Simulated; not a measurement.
# Eigenvalues along a path: CsI (rocksalt type)

```yaml
crystal:
  lattice:
    - [0.00000, 3.81824, 3.81824]
    - [3.81824, 0.00000, 3.81824]
    - [3.81824, 3.81824, 0.00000]
  atoms:
    - { symbol: Cs, position: [0.00000, 0.00000, 0.00000] }
    - { symbol: I, position: [0.50000, 0.50000, 0.50000] }
```

The cell comes from a relaxation on PAW files under the same functional, begun from a prototype that needn't be the stable phase.

Level of theory: DFT with PBEsol, scalar-relativistic, in the program; a Γ-centred 11×11×11 k mesh, Fermi–Dirac smearing of 0.05 eV, no spin polarisation. LAPW: all electrons, basis error target 1 meV/atom.

Spin–orbit coupling is left out, which matters for the heavy atoms.

Path points, in fractions of the reciprocal vectors: Γ (0.000, 0.000, 0.000), X (0.500, 0.000, 0.500), U (0.625, 0.250, 0.625), K (0.375, 0.375, 0.750), L (0.500, 0.500, 0.500), W (0.500, 0.250, 0.750). The distance column jumps between branches of the path. Levels in eV from the valence-band top; bands 18 to 28, counted from the lowest band of the run. The gap is 3.91 eV, the pressure 0.01 GPa.

```
# k(1/Å) point b18 b19 b20 b21 b22 b23 b24 b25 b26 b27 b28
0.000 Γ -19.81 -10.28 -6.59 -6.59 -6.59 0.00 0.00 0.00 3.91 5.61 5.61
0.118 - -19.80 -10.29 -6.60 -6.60 -6.58 -0.11 -0.01 -0.01 4.06 5.50 5.72
0.235 - -19.80 -10.29 -6.61 -6.61 -6.56 -0.34 -0.03 -0.03 4.39 5.25 6.05
0.353 - -19.80 -10.30 -6.63 -6.63 -6.57 -0.53 -0.06 -0.06 4.77 4.96 6.48
0.470 - -19.80 -10.29 -6.65 -6.65 -6.62 -0.57 -0.08 -0.08 4.70 5.16 6.66
0.588 - -19.79 -10.27 -6.70 -6.66 -6.66 -0.48 -0.09 -0.09 4.50 5.54 6.85
0.705 - -19.79 -10.26 -6.78 -6.67 -6.67 -0.35 -0.09 -0.09 4.37 5.85 6.99
0.823 X -19.79 -10.25 -6.81 -6.68 -6.68 -0.29 -0.09 -0.09 4.33 5.98 7.05
0.864 - -19.79 -10.25 -6.81 -6.68 -6.68 -0.29 -0.10 -0.10 4.34 6.00 7.06
0.906 - -19.79 -10.25 -6.81 -6.68 -6.67 -0.29 -0.13 -0.11 4.39 6.07 7.11
0.947 - -19.79 -10.25 -6.80 -6.67 -6.67 -0.28 -0.17 -0.13 4.46 6.17 7.19
0.989 - -19.79 -10.26 -6.80 -6.67 -6.66 -0.28 -0.22 -0.15 4.56 6.31 7.31
1.031 - -19.79 -10.26 -6.79 -6.66 -6.65 -0.29 -0.27 -0.18 4.69 6.49 7.12
1.072 - -19.79 -10.27 -6.78 -6.65 -6.64 -0.35 -0.27 -0.21 4.84 6.69 6.93
1.114 U -19.79 -10.28 -6.77 -6.65 -6.63 -0.42 -0.26 -0.24 5.00 6.74 6.92
1.618 K -19.79 -10.28 -6.77 -6.65 -6.63 -0.42 -0.26 -0.24 5.00 6.74 6.92
1.742 - -19.79 -10.30 -6.74 -6.62 -6.59 -0.61 -0.33 -0.23 5.57 6.23 6.78
1.867 - -19.79 -10.31 -6.70 -6.60 -6.56 -0.71 -0.37 -0.19 5.85 5.85 6.79
1.992 - -19.80 -10.31 -6.67 -6.59 -6.55 -0.68 -0.35 -0.14 5.53 5.59 6.41
2.116 - -19.80 -10.31 -6.64 -6.58 -6.55 -0.54 -0.27 -0.08 5.03 5.48 6.06
2.241 - -19.80 -10.30 -6.61 -6.59 -6.57 -0.32 -0.15 -0.04 4.51 5.49 5.81
2.366 - -19.80 -10.29 -6.60 -6.59 -6.59 -0.10 -0.04 -0.01 4.08 5.56 5.66
2.490 Γ -19.81 -10.28 -6.59 -6.59 -6.59 0.00 0.00 0.00 3.91 5.61 5.61
2.592 - -19.80 -10.29 -6.59 -6.59 -6.59 -0.06 -0.02 -0.02 4.03 5.60 5.66
2.694 - -19.80 -10.29 -6.59 -6.59 -6.58 -0.21 -0.08 -0.08 4.34 5.58 5.81
2.796 - -19.80 -10.30 -6.59 -6.59 -6.57 -0.41 -0.16 -0.16 4.79 5.61 6.06
2.897 - -19.80 -10.32 -6.59 -6.59 -6.56 -0.60 -0.25 -0.25 5.23 5.78 6.39
2.999 - -19.80 -10.33 -6.59 -6.59 -6.54 -0.75 -0.33 -0.33 5.55 6.11 6.79
3.101 - -19.79 -10.34 -6.60 -6.60 -6.54 -0.85 -0.38 -0.38 5.77 6.36 7.22
3.203 L -19.79 -10.34 -6.60 -6.60 -6.53 -0.89 -0.39 -0.39 5.87 6.43 7.47
3.286 - -19.79 -10.33 -6.60 -6.60 -6.54 -0.87 -0.39 -0.38 5.86 6.39 7.44
3.369 - -19.79 -10.33 -6.62 -6.61 -6.55 -0.81 -0.37 -0.36 5.83 6.27 7.37
3.452 - -19.79 -10.31 -6.65 -6.64 -6.56 -0.72 -0.35 -0.33 5.79 6.11 7.29
3.535 - -19.79 -10.30 -6.69 -6.67 -6.57 -0.63 -0.31 -0.29 5.74 5.93 7.18
3.618 - -19.79 -10.29 -6.72 -6.71 -6.57 -0.55 -0.27 -0.25 5.69 5.78 7.02
3.701 - -19.79 -10.28 -6.74 -6.73 -6.57 -0.51 -0.24 -0.23 5.66 5.69 6.86
3.785 W -19.79 -10.28 -6.74 -6.74 -6.57 -0.49 -0.22 -0.22 5.65 5.65 6.81
3.843 - -19.79 -10.27 -6.76 -6.73 -6.57 -0.47 -0.24 -0.20 5.33 6.01 6.72
3.902 - -19.79 -10.27 -6.77 -6.72 -6.59 -0.42 -0.26 -0.17 5.04 6.38 6.59
3.961 - -19.79 -10.26 -6.78 -6.70 -6.61 -0.34 -0.27 -0.15 4.79 6.45 6.77
4.020 - -19.79 -10.26 -6.79 -6.69 -6.64 -0.28 -0.25 -0.13 4.60 6.29 7.15
4.078 - -19.79 -10.25 -6.80 -6.69 -6.66 -0.28 -0.17 -0.11 4.45 6.14 7.19
4.137 - -19.79 -10.25 -6.81 -6.68 -6.67 -0.29 -0.11 -0.10 4.36 6.02 7.08
4.196 X -19.79 -10.25 -6.81 -6.68 -6.68 -0.29 -0.09 -0.09 4.33 5.98 7.05
```

Run time: the run behind this (2 atoms in its input) needed 11 s of wall time on one thread of Intel Xeon 6975P-C (Granite Rapids), with a peak memory of 0.38 GiB. Command: `dft run input.yaml --threads 1 --pin off --max-ram 2048MiB --backend cpu --events-out ev --progress --plain --runs-dir out`. The host was shared, and the program was a development build.
